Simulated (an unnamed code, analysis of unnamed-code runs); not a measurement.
## Reproducing a measured charge-transition level: Mn on the Ga site in GaP

Subject: Mn on the Ga site in GaP. Wanted: its charge-transition level, in one set-up (PBE, 64-site cell, PBE lattice, 420 eV, k: the single point 1/4 1/4 1/4 then 2x2x2 shifted 0.5 0.5 0.5). The model is a cell of 64 host atoms with 1 Ga taken out and 1 Mn put in. The level is the Fermi energy at which two charge states have equal formation energy, after a correction for the images of the charge. A local or semilocal functional is the cheapest first rung.

Measured beforehand: (0/-1) level above the valence-band top: 0.4 eV, by temperature-dependent Hall effect (quoted in “Electronic structure of transition-atom impurities in GaP”, 1985, V. A. Singh and Alex Zunger, quoting earlier work (1976)). The calculation is set beside it at the end.

Method: plane-wave PAW DFT, PBE; relaxation of all atoms of a defect supercell, in the unnamed code.

## Step 1: Set-up

The cell holds 64 atoms: 31 Ga, 32 P and 1 Mn. Cell: a = 11.010 Å, b = 11.010 Å, c = 11.010 Å, α = 90.0°, β = 90.0°, γ = 90.0°. It derives from GaP (space group F-43m). Nearest the centre at fractional (0.500, 0.500, 0.500): Mn57 at 0.00 Å, P23 at 2.38 Å, P61 at 2.38 Å, P16 at 2.38 Å, P38 at 2.38 Å, Ga50 at 3.89 Å, Ga28 at 3.89 Å, Ga12 at 3.89 Å.

The host's primitive cell comes from a first run (plane-wave PAW DFT, PBE; relaxation of the host's cell and atoms): vectors of 3.893, 3.893 and 3.893 Å. That is 20.86 Å³ an atom, 3.0 % over the diffraction cell's volume. The supercell is built on it.

## Step 2: Relaxation, charge 0

Every later number rests on the structure around the defect, so the atoms are relaxed at the host's lattice first.

relax0/input.yaml

```yaml
relax:
  f_tol: 0.02
  max_steps: 80
  random_displacement: { amplitude: 0.05, seed: 886 }
crystal:
  lattice:
    - [11.01025696, 0.0, 0.0]
    - [0.0, 0.0, -11.01025696]
    - [0.0, 11.01025696, 0.0]
  atoms:
    - { symbol: Ga, position: [0.0, 0.0, 0.0] }
    - { symbol: Ga, position: [0.0, 0.25, 0.25] }
    - { symbol: Ga, position: [0.25, 0.0, 0.25] }
    - { symbol: Ga, position: [0.25, 0.25, 0.0] }
    - { symbol: P, position: [0.125, 0.125, 0.125] }
    - { symbol: P, position: [0.125, 0.375, 0.375] }
    - { symbol: P, position: [0.375, 0.125, 0.375] }
    - { symbol: P, position: [0.375, 0.375, 0.125] }
    - { symbol: Ga, position: [0.0, 0.0, 0.5] }
    - { symbol: Ga, position: [0.0, 0.25, 0.75] }
    - { symbol: Ga, position: [0.25, 0.0, 0.75] }
    - { symbol: Ga, position: [0.25, 0.25, 0.5] }
    - { symbol: P, position: [0.125, 0.125, 0.625] }
    - { symbol: P, position: [0.125, 0.375, 0.875] }
    - { symbol: P, position: [0.375, 0.125, 0.875] }
    - { symbol: P, position: [0.375, 0.375, 0.625] }
    - { symbol: Ga, position: [0.0, 0.5, 0.0] }
    - { symbol: Ga, position: [0.0, 0.75, 0.25] }
    - { symbol: Ga, position: [0.25, 0.5, 0.25] }
    - { symbol: Ga, position: [0.25, 0.75, 0.0] }
    - { symbol: P, position: [0.125, 0.625, 0.125] }
    - { symbol: P, position: [0.125, 0.875, 0.375] }
    - { symbol: P, position: [0.375, 0.625, 0.375] }
    - { symbol: P, position: [0.375, 0.875, 0.125] }
    - { symbol: Ga, position: [0.0, 0.5, 0.5] }
    - { symbol: Ga, position: [0.0, 0.75, 0.75] }
    - { symbol: Ga, position: [0.25, 0.5, 0.75] }
    - { symbol: Ga, position: [0.25, 0.75, 0.5] }
    - { symbol: P, position: [0.125, 0.625, 0.625] }
    - { symbol: P, position: [0.125, 0.875, 0.875] }
    - { symbol: P, position: [0.375, 0.625, 0.875] }
    - { symbol: P, position: [0.375, 0.875, 0.625] }
    - { symbol: Ga, position: [0.5, 0.0, 0.0] }
    - { symbol: Ga, position: [0.5, 0.25, 0.25] }
    - { symbol: Ga, position: [0.75, 0.0, 0.25] }
    - { symbol: Ga, position: [0.75, 0.25, 0.0] }
    - { symbol: P, position: [0.625, 0.125, 0.125] }
    - { symbol: P, position: [0.625, 0.375, 0.375] }
    - { symbol: P, position: [0.875, 0.125, 0.375] }
    - { symbol: P, position: [0.875, 0.375, 0.125] }
    - { symbol: Ga, position: [0.5, 0.0, 0.5] }
    - { symbol: Ga, position: [0.5, 0.25, 0.75] }
    - { symbol: Ga, position: [0.75, 0.0, 0.75] }
    - { symbol: Ga, position: [0.75, 0.25, 0.5] }
    - { symbol: P, position: [0.625, 0.125, 0.625] }
    - { symbol: P, position: [0.625, 0.375, 0.875] }
    - { symbol: P, position: [0.875, 0.125, 0.875] }
    - { symbol: P, position: [0.875, 0.375, 0.625] }
    - { symbol: Ga, position: [0.5, 0.5, 0.0] }
    - { symbol: Ga, position: [0.5, 0.75, 0.25] }
    - { symbol: Ga, position: [0.75, 0.5, 0.25] }
    - { symbol: Ga, position: [0.75, 0.75, 0.0] }
    - { symbol: P, position: [0.625, 0.625, 0.125] }
    - { symbol: P, position: [0.625, 0.875, 0.375] }
    - { symbol: P, position: [0.875, 0.625, 0.375] }
    - { symbol: P, position: [0.875, 0.875, 0.125] }
    - { symbol: Mn, position: [0.5, 0.5, 0.5], spin: 4.0 }
    - { symbol: Ga, position: [0.5, 0.75, 0.75] }
    - { symbol: Ga, position: [0.75, 0.5, 0.75] }
    - { symbol: Ga, position: [0.75, 0.75, 0.5] }
    - { symbol: P, position: [0.625, 0.625, 0.625] }
    - { symbol: P, position: [0.625, 0.875, 0.875] }
    - { symbol: P, position: [0.875, 0.625, 0.875] }
    - { symbol: P, position: [0.875, 0.875, 0.625] }
  host:
    repeats: [2, 2, 2]
    atoms:
      - { symbol: Ga, position: [0.0, 0.0, 0.0] }
      - { symbol: Ga, position: [0.0, 0.5, 0.5] }
      # ... 6 more atoms of the perfect host
basis:
  ecutwfc: 420
  xc_grid: 2
hamiltonian:
  xc: pbe
kpoints:
  mp_grid: { grid: [1, 1, 1], shift: [0.25, 0.25, 0.25] }
magnetization:
  spin_polarized: true
  initial_magnetization: 4
  spin_locking: { lock_magnetization: hard }
scf:
  occupations: { method: fermi_dirac, width: 0.01 }
  max_iter: 120
output:
  forces: true
  charged_corrections:
    epsilon: 10.62
    static_epsilon: 12.85
    defect_position: [0.5, 0.5, 0.5]
checkpoint:
  write: "../relax0.run"
  compress: false
  write_wavefunctions: true
  write_every: 100000
```

The run is started by

```
$ dft run input.yaml --threads 4 --pin off --max-ram 7536MiB --backend cpu --events-out ev --progress --plain --runs-dir out
```

Numbers of over 12 decimals in the logs are rounded to 6 here.

Log:

```text
[... repeated set-up lines and file paths are left out, and long positions are rounded to six places ...]
Engine: dft, aarch64-unknown-linux-gnu
Pseudopotentials: kind: paw
Pseudopotential: Ga, paw, valence charge 13, recommended cutoff 420 eV (normal), Ga.paw
Pseudopotential: P, paw, valence charge 5, recommended cutoff 420 eV (normal), P.paw
Pseudopotential: Mn, paw, valence charge 15, recommended cutoff 420 eV (normal), Mn.paw
Functional definition: PBE
  parameter kappa = 0.804
  parameter beta = 0.066725
  exchange = pbe_x(kappa = kappa, mu = beta*pi^2/3)
  correlation = pbe_c(beta = beta)
Crystal: 64 atoms, lattice volume = 1334.727 Å³
Basis set: ecut = 420 eV, 26001 PW (Γ), exchange–correlation on 150×150×150 points (8 copies of the dense FFT grid, shifted against one another)
Bands: 355, of which v1, the nominal top of the filled ones, is band 289 counted from 1 (288 counted from 0)
Symmetry: 1 space group operations
k-points: 1
Non-local potential: Ga, projectors of the file, l = 0: 2, l = 1: 2, l = 2: 3, l = 3: 1
Non-local potential: P, projectors of the file, l = 0: 2, l = 1: 2, l = 2: 2
Non-local potential: Mn, projectors of the file, l = 0: 3, l = 1: 2, l = 2: 3, l = 3: 1
PAW form: soft (Blöchl's): semilocal exchange-correlation on the pseudo side does not see the compensation charge
PAW one-centre angular grid: Ga, 590 points (default); XC on 64 Gauss nodes
PAW one-centre angular grid: P, 110 points (default); XC on 64 Gauss nodes
PAW one-centre angular grid: Mn, 590 points (default); XC on 64 Gauss nodes
Initial density: superposition of atomic densities (chi_scale 0.1, normalization cell, long waves kept (reshape's long-wave potential 0.21 eV rms))
Starting moments: Σ|m| = 4 μB on 1 of 64 sites
Initial wavefunctions: pseudopotential atomic-orbital guess
Functional: x = pbe(κ = 0.804, μ = 0.219515), c = pbe(β = 0.066725)
SCF iter   1: F=—  HF=-145388.243776 eV  |F-HF|=—  |Δ(HF+E_count)|=         —  Δρ=2.55e-2 (↑2.55e-2 ↓2.38e-2)  dr2=5.09e1  dr2_m=1.09e-1  M=4.000 μB ∫|m|=5.051 μB  β_m=0.30  ethr=3.10e-3  ⟨swp⟩=7.5  Hψ=2892  notcnv=0
preconditioner: auto → Resta (q_TF=auto, 2.373 Å⁻¹)  ε∞=4.5  [insulator: Δε(μ)=0.072 eV  Ē_g=13.015 eV  σ=0.010 eV  W_gap=0.95  n_scr=304 (ndim 8)  ℏωp=24.3 eV  f_vac=0.000  D(μ)=5.15/eV (n_scr^D=18)  ε∞_Penn≈4.5]
spin=Collinear: Resta preconditioning applied to the charge; magnetization (m = ρ↑ − ρ↓) channel mixes plain (no charge-response kernel on spin).
SCF iter   2: F=—  HF=-145382.631672 eV  |F-HF|=—  |Δ(HF+E_count)|=    5.61e0  Δρ=1.63e-2 (↑1.60e-2 ↓1.63e-2)  dr2=1.62e1  dr2_m=3.99e-2  M=4.000 μB ∫|m|=4.780 μB  β_m=0.45  ethr=3.10e-3  ⟨swp⟩=3.0  Hψ=1415  notcnv=0  defer=122
SCF iter   3: F=—  HF=-145379.576036 eV  |F-HF|=—  |Δ(HF+E_count)|=    3.06e0  Δρ=8.34e-3 (↑8.34e-3 ↓7.61e-3)  dr2=3.60e0  dr2_m=1.61e-2  M=4.000 μB ∫|m|=4.809 μB  β_m=0.48  ethr=2.80e-3  ⟨swp⟩=2.5  Hψ=1355  notcnv=0  defer=122
SCF iter   4: F=—  HF=-145379.301591 eV  |F-HF|=—  |Δ(HF+E_count)|=   2.74e-1  Δρ=3.44e-3 (↑3.44e-3 ↓2.31e-3)  dr2=3.98e-1  dr2_m=1.73e-2  M=4.000 μB ∫|m|=4.737 μB  β_m=0.56  ethr=6.22e-4  ⟨swp⟩=3.5  Hψ=1307  notcnv=0  defer=122
SCF iter   5: F=—  HF=-145379.361018 eV  |F-HF|=—  |Δ(HF+E_count)|=   5.94e-2  Δρ=9.95e-4 (↑9.95e-4 ↓9.30e-4)  dr2=6.76e-2  dr2_m=6.21e-4  M=4.000 μB ∫|m|=4.773 μB  β_m=0.58  ethr=6.88e-5  ⟨swp⟩=3.5  Hψ=1414  notcnv=0  defer=121
SCF iter   6: F=—  HF=-145379.384710 eV  |F-HF|=—  |Δ(HF+E_count)|=         —  Δρ=4.13e-4 (↑4.13e-4 ↓3.64e-4)  dr2=9.66e-3  dr2_m=8.97e-5  M=4.000 μB ∫|m|=4.750 μB  β_m=0.58  ethr=1.17e-5  ⟨swp⟩=2.0  Hψ=1219  notcnv=0  defer=121
SCF iter   7: F=—  HF=-145379.392231 eV  |F-HF|=—  |Δ(HF+E_count)|=   7.52e-3  Δρ=2.26e-4 (↑2.26e-4 ↓2.20e-4)  dr2=2.68e-3  dr2_m=2.12e-5  M=4.000 μB ∫|m|=4.755 μB  β_m=0.79  ethr=1.67e-6  ⟨swp⟩=2.0  Hψ=899  notcnv=0  defer=121
SCF iter   8: F=—  HF=-145379.396831 eV  |F-HF|=—  |Δ(HF+E_count)|=   4.60e-3  Δρ=7.74e-5 (↑7.74e-5 ↓6.42e-5)  dr2=3.31e-4  dr2_m=6.01e-6  M=4.000 μB ∫|m|=4.755 μB  β_m=0.76  ethr=4.63e-7  ⟨swp⟩=2.0  Hψ=1295  notcnv=0  defer=121
SCF iter   9: F=—  HF=-145379.396950 eV  |F-HF|=—  |Δ(HF+E_count)|=   1.19e-4  Δρ=3.48e-5 (↑3.48e-5 ↓2.56e-5)  dr2=4.56e-5  dr2_m=3.01e-6  M=4.000 μB ∫|m|=4.756 μB  β_m=0.74  ethr=5.72e-8  ⟨swp⟩=2.5  Hψ=1295  notcnv=0  defer=121
SCF iter  10: F=—  HF=-145379.396956 eV  |F-HF|=—  |Δ(HF+E_count)|=   6.57e-6  Δρ=1.68e-5 (↑1.68e-5 ↓6.90e-6)  dr2=6.48e-6  dr2_m=5.60e-7  M=4.000 μB ∫|m|=4.755 μB  β_m=0.73  ethr=7.88e-9  ⟨swp⟩=2.0  Hψ=1289  notcnv=0  defer=121
SCF iter  11: F=-145379.396951 eV  HF=-145379.396959 eV  |F-HF|=7.42e-6  |Δ(HF+E_count)|=   2.37e-6  Δρ=1.18e-5 (↑1.18e-5 ↓1.01e-5)  dr2=8.53e-6  dr2_m=3.82e-8  M=4.000 μB ∫|m|=4.755 μB  ethr=1.12e-9  ⟨swp⟩=2.5  Hψ=2410  notcnv=0
SCF 1 converged in 11 iterations: F = -145379.396951 eV  dr2 = 8.53e-6
  greatest PAW one-centre occupation: 1.002 electrons in one spin orbital (limit 2), on the Mn atom at site 56 (counted from 0), in its partial waves of l = 1
relax step   1: F+E_penalty+E_count = -145379.39695141 eV  Δ(F+E_penalty+E_count) = +0.000e0 eV  max|allowed force component| = 8.064e-1 eV/Å  Δτ_max = 0.0000 Å  (11 SCF iters, dr2 threshold 1.00e-5 eV, accepted)
[... the SCF cycles and remarks between the steps are left out from here to the last step ...]
relax step   2: F+E_penalty+E_count = -145380.17245951 eV  Δ(F+E_penalty+E_count) = -7.755e-1 eV  max|allowed force component| = 2.992e-1 eV/Å  Δτ_max = 0.0814 Å  (7 SCF iters, dr2 threshold 4.06e-5 eV, accepted)
relax step   3: F+E_penalty+E_count = -145380.22324745 eV  Δ(F+E_penalty+E_count) = -5.079e-2 eV  max|allowed force component| = 3.084e-1 eV/Å  Δτ_max = 0.1022 Å  (7 SCF iters, dr2 threshold 5.60e-6 eV, accepted)
relax step   4: F+E_penalty+E_count = -145380.26991887 eV  Δ(F+E_penalty+E_count) = -4.667e-2 eV  max|allowed force component| = 5.086e-2 eV/Å  Δτ_max = 0.0870 Å  (7 SCF iters, dr2 threshold 1.31e-5 eV, accepted)
relax step   5: F+E_penalty+E_count = -145380.27216461 eV  Δ(F+E_penalty+E_count) = -2.246e-3 eV  max|allowed force component| = 1.393e-2 eV/Å  Δτ_max = 0.0081 Å  (8 SCF iters, accepted)
relax step   6: F+E_penalty+E_count = -145380.27241861 eV  Δ(F+E_penalty+E_count) = -2.540e-4 eV  max|allowed force component| = 1.093e-2 eV/Å  Δτ_max = 0.0028 Å  (6 SCF iters, accepted)
relax step   7: F+E_penalty+E_count = -145380.27256309 eV  Δ(F+E_penalty+E_count) = -1.445e-4 eV  max|allowed force component| = 1.232e-2 eV/Å  Δτ_max = 0.0043 Å  (6 SCF iters, accepted)
SCF iter   1: F=—  HF=-145380.273870 eV  |F-HF|=—  |Δ(HF+E_count)|=         —  Δρ=4.30e-4 (↑4.30e-4 ↓1.74e-4)  dr2=2.74e-3  dr2_m=6.09e-4  M=4.000 μB ∫|m|=4.764 μB  β_m=0.65  ethr=4.09e-6  ⟨swp⟩=5.5  Hψ=1669  notcnv=0  defer=121
SCF iter   2: F=—  HF=-145380.272736 eV  |F-HF|=—  |Δ(HF+E_count)|=   1.13e-3  Δρ=1.01e-4 (↑1.01e-4 ↓7.14e-5)  dr2=2.52e-4  dr2_m=2.99e-5  M=4.000 μB ∫|m|=4.764 μB  β_m=0.53  ethr=4.74e-7  ⟨swp⟩=2.0  Hψ=1400  notcnv=0  defer=121
SCF iter   3: F=—  HF=-145380.272736 eV  |F-HF|=—  |Δ(HF+E_count)|=   4.62e-7  Δρ=8.62e-5 (↑8.62e-5 ↓3.68e-5)  dr2=9.12e-5  dr2_m=2.66e-5  M=4.000 μB ∫|m|=4.764 μB  β_m=0.76  ethr=4.35e-8  ⟨swp⟩=2.5  Hψ=1072  notcnv=0  defer=121
SCF iter   4: F=—  HF=-145380.272753 eV  |F-HF|=—  |Δ(HF+E_count)|=   1.66e-5  Δρ=1.44e-5 (↑1.44e-5 ↓8.07e-6)  dr2=3.90e-6  dr2_m=7.74e-7  M=4.000 μB ∫|m|=4.764 μB  β_m=0.80  ethr=1.58e-8  ⟨swp⟩=2.0  Hψ=1288  notcnv=0  defer=121
SCF iter   5: F=—  HF=-145380.272754 eV  |F-HF|=—  |Δ(HF+E_count)|=   1.22e-6  Δρ=5.88e-6 (↑5.88e-6 ↓4.55e-6)  dr2=9.40e-7  dr2_m=1.06e-7  M=4.000 μB ∫|m|=4.764 μB  β_m=0.76  ethr=6.76e-10  ⟨swp⟩=3.0  Hψ=1358  notcnv=0  defer=121
SCF iter   6: F=—  HF=-145380.272754 eV  |F-HF|=—  |Δ(HF+E_count)|=   9.61e-8  Δρ=1.89e-6 (↑1.88e-6 ↓1.89e-6)  dr2=1.94e-7  dr2_m=8.24e-9  M=4.000 μB ∫|m|=4.764 μB  β_m=0.76  ethr=1.63e-10  ⟨swp⟩=2.5  Hψ=1288  notcnv=0  defer=121
SCF iter   7: F=-145380.272754 eV  HF=-145380.272754 eV  |F-HF|=4.71e-9  |Δ(HF+E_count)|=  7.28e-10  Δρ=5.81e-7 (↑5.81e-7 ↓5.06e-7)  dr2=2.12e-8  dr2_m=4.75e-10  M=4.000 μB ∫|m|=4.764 μB  ethr=1.73e-11  ⟨swp⟩=4.0  Hψ=2016  notcnv=0
SCF 8 converged in 7 iterations: F = -145380.272754 eV  dr2 = 2.12e-8
relax step   8: F+E_penalty+E_count = -145380.27275412 eV  Δ(F+E_penalty+E_count) = -1.910e-4 eV  max|allowed force component| = 1.223e-2 eV/Å  Δτ_max = 0.0098 Å  (7 SCF iters, accepted)
NSCF: frozen V_eff on 1 k-points
the band table was solved once a step of the walk had ended and its energy, with any forces and stress, was formed, with the checks that follow a solve (2671 applications of the Hamiltonian). They found nothing against the state; [...]
SCF converged after 7 iterations
Stability checked in part: among states of this total moment the steps that led to this state did not find it unstable. No probe was made; neither looks for a lower state of another moment (fixed_total_moment; see scf.lower_state_search)
Magnetization: 4.0000 μB (291.0000 up, 287.0000 down)
Absolute magnetization: 4.7617 μB (∫|ρ↑−ρ↓|, with the PAW one-centre terms)
Spin contamination: 0.3070 ħ² per cell (⟨S²⟩ above its minimum at these occupations)
Per-site moments (μB) at R_I (Å): [(-0.000477662, 0.981927), (0.00071363, 0.981129), (0.000674805, 0.981100), [... 61 left out ...]
Free energy (F): -145380.272754 eV
Harris-Foulkes:  -145380.272754 eV  (|F-HF|=4.71e-9)
Internal energy: -145380.272019 eV  (E = F + TS)
E sigma→0 (E₀):  -145380.272386 eV
Entropy (-TS):   -0.000736 eV (-0.011 meV/atom)
Fermi energy:    6.967100 (↑ 6.967100, ↓ 7.143491) eV
--- Per-component energies (eV) ---
  E_band       = -2320.685791
  E_kinetic    = 6115.499453
  E_local      = -71599.660155  (includes V_loc(G=0)·N_el)
  E_nonlocal   = 14502.793200
  E_hartree    = 32920.731704
  E_xc         = -4212.242690
  E_vxc        = -3873.392170  (∫ρ·V_xc dr)
  E_paw        = -81185.681918  (= ΣΔE_a)
  E_vpaw       = -13307.391438  (= ΣTr[D̂ρ^β])
  E_aug_tail   = -0.002681  (compensation charges beyond the density's cutoff)
  E_ewald      = -41921.708931
  E_smearing   = -0.000736  (= −TS)
  E_closure    = 0.000000  (closes the sum)
  Σ components = -145380.272754   (vs F -145380.272754, Δ=0.00e0)
--- Forces (eV/Å), atoms counted from 1 ---
  atom   1  Ga    -0.00278813     0.00306999     0.00060272
  atom   2  Ga    -0.00115852     0.00103748    -0.00166736
  [... 9 atoms left out ...]
  atom  12  Ga    -0.00236408     0.00070916    -0.00025163
  [... 3 atoms left out ...]
  atom  16  P      0.00594341     0.00509990     0.01213417
  [... 2 atoms left out ...]
  atom  19  Ga    -0.00068163     0.00226616     0.00202497
  [... 3 atoms left out ...]
  atom  23  P      0.01216688    -0.01222915    -0.00720971
  [... 4 atoms left out ...]
  atom  28  Ga    -0.00401389     0.00671042    -0.00222247
  [... 9 atoms left out ...]
  atom  38  P     -0.00837000     0.00374896    -0.00644649
  [... 3 atoms left out ...]
  atom  42  Ga    -0.00944389    -0.00439835    -0.00649663
  [... 1 atom left out ...]
  atom  44  Ga     0.00405932     0.00200969     0.00335777
  [... 12 atoms left out ...]
  atom  57  Mn     0.00153558    -0.00411432     0.00547846
  [... 3 atoms left out ...]
  atom  61  P      0.00330415    -0.00040259    -0.00253734
  [... 3 atoms left out ...]
  max |Σ_I F_I| component: 1.72e-6 eV/Å
--- Band table (eV) ---
  k-point 0 ↑: bands = ["-74.1364", "-42.9439", "-42.8579", "-42.8308", [... 347 left out ...] "11.6015", "11.6129", "11.6452", "11.6556"]
  k-point 0 ↓: bands = ["-70.3251", "-39.3353", "-39.1550", "-38.9330", [... 347 left out ...] "11.6258", "11.6368", "11.6870", "11.7001"]
--- Relaxed structure (8 steps of the walk, 8 accepted, 0 SCFs on fresh bases) ---
  F+E_penalty+E_count = -145380.27275412 eV   max|allowed force component| = 1.223e-2 eV/Å
  atoms:
    - { symbol: Ga, position: [0.000119, 0.000436, -0.000126] }
    - { symbol: Ga, position: [0.000255, 0.249953, 0.249400] }
    [... 9 atoms left out ...]
    - { symbol: Ga, position: [0.249265, 0.249790, 0.499291] }
    [... 3 atoms left out ...]
    - { symbol: P, position: [0.375062, 0.377086, 0.620467] }
    [... 2 atoms left out ...]
    - { symbol: Ga, position: [0.249636, 0.501370, 0.250609] }
    [... 3 atoms left out ...]
    - { symbol: P, position: [0.371782, 0.623950, 0.379438] }
    [... 4 atoms left out ...]
    - { symbol: Ga, position: [0.248310, 0.752253, 0.499983] }
    [... 9 atoms left out ...]
    - { symbol: P, position: [0.624472, 0.372784, 0.378354] }
    [... 3 atoms left out ...]
    - { symbol: Ga, position: [0.501804, 0.252129, 0.747453] }
    [... 1 atom left out ...]
    - { symbol: Ga, position: [0.752167, 0.248928, 0.499338] }
    [... 12 atoms left out ...]
    - { symbol: Mn, position: [0.499151, 0.499099, 0.496485] }
    [... 3 atoms left out ...]
    - { symbol: P, position: [0.621986, 0.622480, 0.622071] }
    [... 3 atoms left out ...]
```

Run time: 9.6 min. Hardware: 4 threads of Arm Neoverse V2, shared host; peak memory 4.8 GiB.

The steps of the relaxation:

```tsv
step	energy less that of the first step (eV)	largest force component (eV/Å)
1	0.0000	0.8064
2	-0.7755	0.2992
3	-0.8263	0.3084
4	-0.8730	0.0509
5	-0.8752	0.0139
6	-0.8755	0.0109
7	-0.8756	0.0123
8	-0.8758	0.0122
```

The atoms that moved most (Å, from the sites as typed, ahead of the random displacement, the mean shift of all atoms taken out):

```tsv
atom	dx	dy	dz	length
P23	-0.034	0.050	0.014	0.062
P61	-0.032	-0.031	0.030	0.054
P16	0.002	-0.049	-0.020	0.053
P38	-0.004	0.038	0.027	0.047
Mn57	-0.008	-0.037	0.012	0.040
Ga42	0.021	-0.027	-0.021	0.040
Ga50	0.002	0.031	0.016	0.035
Ga27	0.011	-0.019	-0.021	0.030
```

Neighbours of Mn57 at the end:

```tsv
atom	distance (Å)
P23	2.349
P38	2.352
P16	2.353
P61	2.364
Ga50	3.842
Ga51	3.852
Ga34	3.852
Ga19	3.857
Ga42	3.877
Ga12	3.887
Ga27	3.892
Ga60	3.901
Ga59	3.909
Ga58	3.911
```

Numbers from this step:

| Item | Value |
| --- | --- |
| free energy | -145380.2728 eV |
| smearing term TS | 7.36e-4 eV |
| total moment | 4 μB |
| integral of the absolute spin density | 4.762 μB |
| spin contamination | 0.3070 |

The relaxation ends 14 meV an atom lower than the displaced start, with a largest force component of 0.012 eV/Å.

[end of part 1 of 2]

[Logs are printed without paths, hosts, clocks, repeated set-up lines and the standing remarks that a program may print on its own settings, such as how far it seeks lower states.]

[Hosts, paths, dates, database ids (printed as entryN), source tags and the programs' standing remarks are cut or masked in the printed files.]

[For some hosts the program warned that the k-mesh of the response run may be too coarse for force constants and the static dielectric constant; such warnings are not shown here.]
